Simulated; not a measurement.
# GeSe (wurtzite type): from bands to localised orbitals, part 3 of 3

Aim: build maximally localised Wannier functions for GeSe (wurtzite type) from several sets of trial orbitals, and check spreads and centres, and how well the models interpolate the bands. The runs, in order: PBE, anion s p, 6×6×4; PBE, anion s p, 6×6×2; PBE, anion p, 6×6×4; PBE, all s p, disentangled, 6×6×4; r2SCAN, anion s p, 6×6×4; r2SCAN, anion p, 6×6×4; HSE06, anion s p, 6×6×4 (level, trial orbitals, Wannier mesh).

Plane waves, PAW. The steps go on from the part before.

**6. r2SCAN, anion s p, 6×6×4**

input.yaml reads:

```yaml
crystal:
  lattice:
    - [4.7590845956, 0.0, 0.0]
    - [-2.3795422978, 4.1214881585, 0.0]
    - [0.0, 0.0, 5.8306805689]
  atoms:
    - { symbol: Ge, position: [0.3333333333, 0.6666666667, -0.0317964607] }
    - { symbol: Ge, position: [0.6666666667, 0.3333333333, 0.4682035393] }
    - { symbol: Se, position: [0.3333333333, 0.6666666667, 0.4067964607] }
    - { symbol: Se, position: [0.6666666667, 0.3333333333, 0.9067964607] }
kpoints:
  mp_grid: { grid: [6, 6, 4] }
  band_path:
    path:
      - [[0.0, 0.0, 0.0], [0.5, 4.565238779415e-17, -1.578594549419e-34], [0.3333333333333, 0.3333333333333, -3.049113607875e-34], [0.0, 0.0, 0.0], [-1.725331198435e-52, -1.302197710267e-50, 0.5], [0.5, 4.565238779415e-17, 0.5], [0.3333333333333, 0.3333333333333, 0.5], [-1.725331198435e-52, -1.302197710267e-50, 0.5]]
      - [[0.5, 4.565238779415e-17, 0.5], [0.5, 4.565238779415e-17, -1.578594549419e-34]]
      - [[0.3333333333333, 0.3333333333333, 0.5], [0.3333333333333, 0.3333333333333, -3.049113607875e-34]]
    npoints: 10
hamiltonian:
  xc: r2scan
scf:
  occupations: { method: fixed }
  n_extra_bands: 6
output:
  forces: false
  stress: false
  eigenvalues: true
  wannier:
    kmesh: [6, 6, 4]
    projections: [{ species: Se, l: s, shell: 4 }, { species: Se, l: p, shell: 4 }]
    minimise: true
    write_hr: true
    conv_tol: 1.0e-08
    max_iter: 3000
  write_density: true
  write_potential: true
  elf: true
  volumetric_format: npy
```

Command:

```console
> dft run input.yaml --threads 4 --pin off --max-ram 3686MiB --backend cpu --events-out ev --progress --plain --runs-dir out
```

Log (excerpt; [...] marks lines left out):

```text
Warning: RAYON_NUM_THREADS=4 ignored (pool sized by the plan → 4); use --threads N
scf.n_extra_bands = 6 over 30 filled bands (N_el = 60.0): the run solves 36 bands
[...]
Pseudopotentials: kind: paw
Pseudopotential: Ge, paw, valence charge 14, recommended cutoff 500 eV (meta_gga), Ge.paw
Pseudopotential: Se, paw, valence charge 16, recommended cutoff 500 eV (meta_gga), Se.paw
Functional definition: r2SCAN
[...]
Crystal: 4 atoms, lattice volume = 114.366 Å³
[...]
SCF converged after 8 iterations
Free energy (F): -19562.150402 eV
[...]
E sigma→0 (E₀):  -19562.150402 eV
Fermi energy:    6.223114 eV
[...]
--- Band table (eV; the first three rows and the last of 21) ---
[...]
Wannier search: line search 1 of at most 3000: gauge-dependent spread (as the search counts it) 4.0800373 Å², largest recent change 1.5e0 Å² and fall left 2.4e-2 Å² against conv_tol 1.0e-8 Å², 0 stops escaped
```

Run time: 18 s. Hardware: 4 threads of Arm Neoverse V1, shared host; peak memory 0.74 GiB.

wannier.win names the bands that the functions span: 21-22, 25-30 (counted from 1; 30 are filled).

The head of wannier.spreads.toml:

```toml
omega_i_ang2 = 25.939397300483392
omega_d_ang2 = 0.15622703057687054
omega_od_ang2 = 1.7584861499526923
omega_total_ang2 = 27.854110481012956
least_projectability = 0.2957385461249751
b_vectors_match_mmn = true
n_iter = 23
converged = true
rejected_fitted_steps = 1
```

The functions (centres in Å, on-site energies from the top of the filled bands):

| n | x | y | z | spread (Å²) | on-site (eV) | nearest atoms | distance (Å) |
| --- | --- | --- | --- | --- | --- | --- | --- |
| 1 | -0.626 | 2.386 | 2.444 | 3.411 | -5.973 | Se3 | 0.73 |
| 2 | 3.005 | 1.735 | 5.360 | 3.411 | -5.973 | Se4 | 0.73 |
| 3 | 0.000 | 2.748 | 1.403 | 3.695 | -4.523 | Se3 | 0.97 |
| 4 | 0.626 | 2.386 | 2.444 | 3.411 | -5.973 | Se3 | 0.73 |
| 5 | 0.000 | 3.470 | 2.444 | 3.411 | -5.973 | Se3 | 0.73 |
| 6 | 2.380 | 1.374 | 4.318 | 3.695 | -4.523 | Se4 | 0.97 |
| 7 | 1.754 | 1.735 | 5.360 | 3.411 | -5.973 | Se4 | 0.73 |
| 8 | 2.380 | 0.651 | 5.360 | 3.411 | -5.973 | Se4 | 0.73 |

Along the path each interpolated band stays within 0.00, 0.00, 0.03, 0.03, 0.04, 0.03, 0.04, 0.09 eV of the nearest computed level, from the lowest band up.

The least projectability is 0.30: some state is hardly reached by the trial orbitals.

**7. r2SCAN, anion p, 6×6×4**

Edit input.yaml of step 6 so:

```diff
@@ -29,3 +29,3 @@
     kmesh: [6, 6, 4]
-    projections: [{ species: Se, l: s, shell: 4 }, { species: Se, l: p, shell: 4 }]
+    projections: [{ species: Se, l: p, shell: 4 }]
     minimise: true
@@ -34,5 +34 @@
     max_iter: 3000
-  write_density: true
-  write_potential: true
-  elf: true
-  volumetric_format: npy
```

Command:

```console
> dft run input.yaml --threads 4 --pin off --max-ram 3686MiB --backend cpu --events-out ev --progress --plain --runs-dir out
```

Log:

```text
Warning: RAYON_NUM_THREADS=4 ignored (pool sized by the plan → 4); use --threads N
scf.n_extra_bands = 6 over 30 filled bands (N_el = 60.0): the run solves 36 bands
[... 5 set-up lines as earlier in the session ...]
  parameter k0 = 0.174
  parameter k1 = 0.065
  parameter a1 = 4.9479
  exchange = r2scan_x(k0 = k0, k1 = k1, a1 = a1)
  correlation = r2scan_c
Crystal: 4 atoms, lattice volume = 114.366 Å³
Basis set: ecut = 500 eV, 2871 PW (Γ), exchange–correlation on 144×144×180 points (64 copies of the dense FFT grid, shifted against one another)
Bands: 36, of which v1, the nominal top of the filled ones, is band 30 counted from 1 (29 counted from 0)
[... 2 set-up lines as earlier in the session ...]
k-points: 21 of 144 (time reversal used)
[... 3 set-up lines as earlier in the session ...]
PAW frozen core: Ge, regenerated for the run's functional (the file was generated under x = pbe(κ = 0.804, μ = 0.2195149727645171), c = pbe(β = 0.06672455060314922))
PAW frozen core: Se, regenerated for the run's functional (the file was generated under x = pbe(κ = 0.804, μ = 0.2195149727645171), c = pbe(β = 0.06672455060314922))
PAW one-centre angular grid: Ge, 590 points (default); XC on 160 Gauss nodes
PAW one-centre angular grid: Se, 590 points (default); XC on 160 Gauss nodes
[... 2 set-up lines as earlier in the session ...]
Functional: x = r2scan, c = r2scan; τ floored in thin density (d = 2e-4 eV/Å³)
SCF iter   1: F=—  HF=-19562.147314 eV  |F-HF|=—  |Δ(HF+E_count)|=         —  Δρ=5.41e-3  dr2=4.08e-2  dr2_τ=4.54e-3  ethr=1.77e-3  ⟨swp⟩=4.2  Hψ=2445  notcnv=0  defer=55
preconditioner: auto → Resta (q_TF=auto, 2.450 Å⁻¹)  ε∞=3.8  [insulator: Δε(μ)=0.997 eV  Ē_g=9.332 eV  n_scr=22 (ndim 8)  ℏωp=15.5 eV  f_vac=0.161  ε∞_Penn≈3.8]
SCF iter   2: F=—  HF=-19562.150007 eV  |F-HF|=—  |Δ(HF+E_count)|=   2.69e-3  Δρ=2.21e-3  dr2=7.45e-3  dr2_τ=2.33e-4  ethr=6.80e-5  ⟨swp⟩=2.0  Hψ=1390  notcnv=0  defer=80
SCF iter   3: F=—  HF=-19562.150064 eV  |F-HF|=—  |Δ(HF+E_count)|=   5.70e-5  Δρ=1.00e-3  dr2=1.24e-3  dr2_τ=1.66e-5  ethr=1.24e-5  ⟨swp⟩=2.0  Hψ=897  notcnv=0  defer=82
SCF iter   4: F=—  HF=-19562.150338 eV  |F-HF|=—  |Δ(HF+E_count)|=   2.74e-4  Δρ=2.95e-4  dr2=1.09e-4  dr2_τ=1.64e-6  ethr=2.07e-6  ⟨swp⟩=2.5  Hψ=1066  notcnv=0  defer=82
SCF iter   5: F=—  HF=-19562.150400 eV  |F-HF|=—  |Δ(HF+E_count)|=   6.27e-5  Δρ=6.29e-5  dr2=8.44e-6  dr2_τ=2.21e-7  ethr=1.81e-7  ⟨swp⟩=3.0  Hψ=1337  notcnv=0  defer=36
SCF iter   6: F=—  HF=-19562.150401 eV  |F-HF|=—  |Δ(HF+E_count)|=   5.62e-7  Δρ=3.23e-5  dr2=2.12e-6  dr2_τ=1.50e-8  ethr=1.41e-8  ⟨swp⟩=2.0  Hψ=1351  notcnv=0  defer=35
SCF iter   7: F=—  HF=-19562.150402 eV  |F-HF|=—  |Δ(HF+E_count)|=   1.01e-6  Δρ=9.55e-6  dr2=1.56e-7  dr2_τ=1.19e-9  ethr=3.53e-9  ⟨swp⟩=3.0  Hψ=1141  notcnv=0  defer=35
SCF iter   8: F=-19562.150402 eV  HF=-19562.150402 eV  |F-HF|=4.44e-9  |Δ(HF+E_count)|=   1.57e-7  Δρ=1.84e-6  dr2=5.80e-9  dr2_τ=5.99e-11  ethr=1.67e-10  ⟨swp⟩=7.8  Hψ=2308  notcnv=0
SCF 1 converged in 8 iterations: F = -19562.150402 eV  dr2 = 5.80e-9
NSCF: frozen V_eff on 93 k-points
NSCF: frozen V_eff on 24 k-points
the Wannier pass solved 24 of the 144 points of its mesh, and has the states at the others by symmetry: states obtained by the crystal's operations at points that were solved too leave a residual of 2.90e-13 eV (read by the count's bands and the next), within 6.67e-6 eV
SCF converged after 8 iterations
Free energy (F): -19562.150402 eV
Harris-Foulkes:  -19562.150402 eV  (|F-HF|=4.44e-9)
Internal energy: -19562.150402 eV  (E = F + TS)
E sigma→0 (E₀):  -19562.150402 eV
Fermi energy:    6.223114 eV
--- Per-component energies (eV) ---
  E_band       = -1233.808640
  E_kinetic    = 452.689793
  E_local      = -10642.533047  (includes V_loc(G=0)·N_el)
  E_nonlocal   = -361.413072
  E_hartree    = 4929.081715
  E_xc         = -332.438615
  E_vxc        = -344.749402  (∫ρ·V_xc dr)
  E_paw        = -7905.866663  (= ΣΔE_a)
  E_vpaw       = -214.545189  (= ΣTr[D̂ρ^β])
  E_aug_tail   = -0.000387  (compensation charges beyond the density's cutoff)
  E_vtau       = 18.580928  (kinetic-family band-sum trace: ∫τ·v_τ [+ j·A + Jᵃ·Aᵃ] dr)
  E_ewald      = -5695.969055
  E_core_change = -5.701072  (= ΣΔE_core)
  E_smearing   = -0.000000  (= −TS)
  E_closure    = 0.000000  (closes the sum)
  Σ components = -19562.150402   (vs F -19562.150402, Δ=0.00e0)
--- Band table (eV; the first three rows and the last of 21) ---
  k-point 0: bands = ["-42.4612", "-42.4611", "-42.4544", "-42.4544", "-42.4540", "-42.4540", "-42.4487", "-42.4487", "-42.4487", "-42.4487", "-19.3458", "-19.3458", "-19.3458", "-19.3458", "-19.3264", "-19.3178", "-19.3161", "-19.3161", "-19.3109", "-19.3109", "-8.5397", "-7.0084", "-1.8635", "0.6757", "1.4983", "2.2311", "2.2311", "3.7663", "3.8349", "3.8349", "7.1904", "7.1904", "9.2420", "9.2420", "10.6692", "11.3819"]
  k-point 1: bands = ["-42.4611", "-42.4611", "-42.4543", "-42.4543", "-42.4541", "-42.4541", "-42.4487", "-42.4487", "-42.4487", "-42.4487", "-19.3459", "-19.3459", "-19.3459", "-19.3459", "-19.3249", "-19.3188", "-19.3153", "-19.3153", "-19.3116", "-19.3116", "-8.3603", "-7.2922", "-1.7164", "-0.0926", "2.3680", "2.4233", "2.4233", "3.5465", "3.5465", "4.7095", "7.3562", "7.3562", "8.7583", "8.7583", "8.9288", "11.5008"]
  k-point 2: bands = ["-42.4611", "-42.4611", "-42.4542", "-42.4542", "-42.4542", "-42.4542", "-42.4487", "-42.4487", "-42.4487", "-42.4487", "-19.3460", "-19.3460", "-19.3460", "-19.3460", "-19.3217", "-19.3217", "-19.3134", "-19.3134", "-19.3134", "-19.3134", "-7.8761", "-7.8761", "-1.1215", "-1.1215", "2.9377", "2.9377", "2.9377", "2.9377", "4.3004", "4.3004", "7.9234", "7.9234", "7.9234", "7.9234", "8.9499", "8.9499"]
  k-point 20: bands = ["-42.4611", "-42.4611", "-42.4542", "-42.4542", "-42.4542", "-42.4542", "-42.4487", "-42.4487", "-42.4487", "-42.4487", "-19.3466", "-19.3466", "-19.3446", "-19.3446", "-19.3209", "-19.3209", "-19.3137", "-19.3137", "-19.3132", "-19.3132", "-7.4163", "-7.4163", "-2.8092", "-2.8092", "1.6867", "1.6867", "3.8765", "3.8765", "6.2231", "6.2231", "7.7507", "7.7507", "8.4430", "8.4430", "10.7333", "10.7333"]
Wannier search: line search 1 of at most 3000: gauge-dependent spread (as the search counts it) 1.8640699 Å², largest recent change 4.6e-1 Å² and fall left 1.7e-3 Å² against conv_tol 1.0e-8 Å², 0 stops escaped
```

Run time: 18 s. Hardware: 4 threads of Arm Neoverse V1, shared host; peak memory 0.7 GiB.

wannier.win names the bands that the functions span: 25-30 (counted from 1; 30 are filled).

The head of wannier.spreads.toml:

```toml
omega_i_ang2 = 25.79383806902787
omega_d_ang2 = 0.2916105137657923
omega_od_ang2 = 1.566782148182178
omega_total_ang2 = 27.65223073097584
least_projectability = 0.3086470500835032
b_vectors_match_mmn = true
n_iter = 42
converged = true
rejected_fitted_steps = 1
```

The functions (centres in Å, on-site energies from the top of the filled bands):

| n | x | y | z | spread (Å²) | on-site (eV) | nearest atoms | distance (Å) |
| --- | --- | --- | --- | --- | --- | --- | --- |
| 1 | -0.019 | 2.737 | 1.626 | 4.607 | -2.945 | Se3 | 0.75 |
| 2 | 0.192 | 2.450 | 2.417 | 4.610 | -2.842 | Se3 | 0.36 |
| 3 | -0.162 | 3.063 | 2.417 | 4.610 | -2.842 | Se3 | 0.36 |
| 4 | 2.398 | 1.385 | 4.542 | 4.607 | -2.945 | Se4 | 0.75 |
| 5 | 2.188 | 1.672 | 5.332 | 4.610 | -2.842 | Se4 | 0.36 |
| 6 | 2.541 | 1.059 | 5.332 | 4.610 | -2.842 | Se4 | 0.36 |

Along the path each interpolated band stays within 0.03, 0.03, 0.05, 0.04, 0.04, 0.09 eV of the nearest computed level, from the lowest band up.

**8. HSE06, anion s p, 6×6×4**

input.yaml reads:

```yaml
crystal:
  lattice:
    - [4.7590845956, 0.0, 0.0]
    - [-2.3795422978, 4.1214881585, 0.0]
    - [0.0, 0.0, 5.8306805689]
  atoms:
    - { symbol: Ge, position: [0.3333333333, 0.6666666667, -0.0317964607] }
    - { symbol: Ge, position: [0.6666666667, 0.3333333333, 0.4682035393] }
    - { symbol: Se, position: [0.3333333333, 0.6666666667, 0.4067964607] }
    - { symbol: Se, position: [0.6666666667, 0.3333333333, 0.9067964607] }
kpoints:
  mp_grid: { grid: [6, 6, 4] }
  band_path:
    path:
      - [0.0, 0.0, 0.0]
      - [0.5, 0.0, 0.0]
      - [0.3333333333, 0.3333333333, 0.0]
      - [0.0, 0.0, 0.5]
      - [0.5, 0.0, 0.5]
      - [0.3333333333, 0.3333333333, 0.5]
      - [0.223958, 0.388021, 0.0]
      - [-0.088542, 0.177083, 0.0]
    npoints: 1
hamiltonian:
  xc: hse06
scf:
  occupations: { method: fixed }
  n_extra_bands: 6
output:
  forces: false
  stress: false
  eigenvalues: true
  wannier:
    kmesh: [6, 6, 4]
    projections: [{ species: Se, l: s, shell: 4 }, { species: Se, l: p, shell: 4 }]
    minimise: true
    write_hr: true
    conv_tol: 1.0e-08
    max_iter: 3000
```

Command:

```console
> dft run input.yaml --threads 4 --pin off --max-ram 3686MiB --backend cpu --events-out ev --progress --plain --runs-dir out
```

Log (excerpt; [...] marks lines left out):

```text
Warning: RAYON_NUM_THREADS=4 ignored (pool sized by the plan → 4); use --threads N
scf.n_extra_bands = 6 over 30 filled bands (N_el = 60.0): the run solves 36 bands
[...]
[... 3 set-up lines as earlier in the session ...]
Functional definition: HSE06
[...]
Free energy (F): -19532.849891 eV
Frozen-core exchange: fock
[...]
E sigma→0 (E₀):  -19532.849891 eV
Fermi energy:    6.164601 eV
[...]
--- Band table (eV; the first three rows and the last of 21) ---
[...]
Wannier search: line search 1 of at most 3000: gauge-dependent spread (as the search counts it) 3.9104698 Å², largest recent change 1.4e0 Å² and fall left 2.3e-2 Å² against conv_tol 1.0e-8 Å², 0 stops escaped
```

Run time: 8.2 min. Hardware: 4 threads of Arm Neoverse V1, shared host; peak memory 3.1 GiB.

wannier.win names the bands that the functions span: 21-22, 25-30 (counted from 1; 30 are filled).

The head of wannier.spreads.toml:

```toml
omega_i_ang2 = 25.568023640111278
omega_d_ang2 = 0.1353876007929567
omega_od_ang2 = 1.6312133948221101
omega_total_ang2 = 27.334624635726346
least_projectability = 0.3000181948456821
b_vectors_match_mmn = true
n_iter = 24
converged = true
rejected_fitted_steps = 1
```

The functions (centres in Å, on-site energies from the top of the filled bands):

```csv
n,x,y,z,spread (Å²),on-site (eV),nearest atoms,distance (Å)
1,-0.618,2.391,2.444,3.335,-6.337,Se3,0.72
2,2.997,1.730,5.360,3.335,-6.337,Se4,0.72
3,0.000,2.748,1.416,3.663,-4.810,Se3,0.96
4,0.618,2.391,2.444,3.335,-6.337,Se3,0.72
5,0.000,3.461,2.444,3.335,-6.337,Se3,0.72
6,2.380,1.374,4.332,3.663,-4.810,Se4,0.96
7,1.762,1.730,5.360,3.335,-6.337,Se4,0.72
8,2.380,0.661,5.360,3.335,-6.337,Se4,0.72
```

**9. All runs side by side**

```csv
run,functions,total spread (Å²),invariant part (Å²),mean spread (Å²),largest miss of a band (eV),time
"PBE, anion s p, 6×6×4",8,28.127,26.128,3.516,0.10,9.6 s
"PBE, anion s p, 6×6×2",8,25.445,23.282,3.181,0.49,8.7 s
"PBE, anion p, 6×6×4",6,27.937,25.998,4.656,0.10,9.5 s
"PBE, all s p, disentangled, 6×6×4",16,25.792,21.694,1.612,0.68,24 s
"r2SCAN, anion s p, 6×6×4",8,27.854,25.939,3.482,0.09,18 s
"r2SCAN, anion p, 6×6×4",6,27.652,25.794,4.609,0.09,18 s
"HSE06, anion s p, 6×6×4",8,27.335,25.568,3.417,not checked,8.2 min
```

**10. Results**

What follows sums up all 3 parts.

```
                                       quantity                                 value
            total spread, PBE, anion s p, 6×6×4             28.13 Å² over 8 functions
            total spread, PBE, anion s p, 6×6×2             25.45 Å² over 8 functions
              total spread, PBE, anion p, 6×6×4             27.94 Å² over 6 functions
total spread, PBE, all s p, disentangled, 6×6×4            25.79 Å² over 16 functions
         total spread, r2SCAN, anion s p, 6×6×4             27.85 Å² over 8 functions
           total spread, r2SCAN, anion p, 6×6×4             27.65 Å² over 6 functions
          total spread, HSE06, anion s p, 6×6×4             27.33 Å² over 8 functions
                       centres of the first set  0.73 to 0.95 Å from the nearest atom
```

With PBE, anion s p, 6×6×4 the 8 functions move off the atoms, with a mean spread of 3.52 Å²; 93 % of the total is gauge invariant. On one set and mesh the functional gives 28.13 (PBE), 27.85 (r2SCAN), 27.33 (HSE06) Å². The disentangled models miss some band by up to 0.7 eV, which may lie outside their frozen windows.
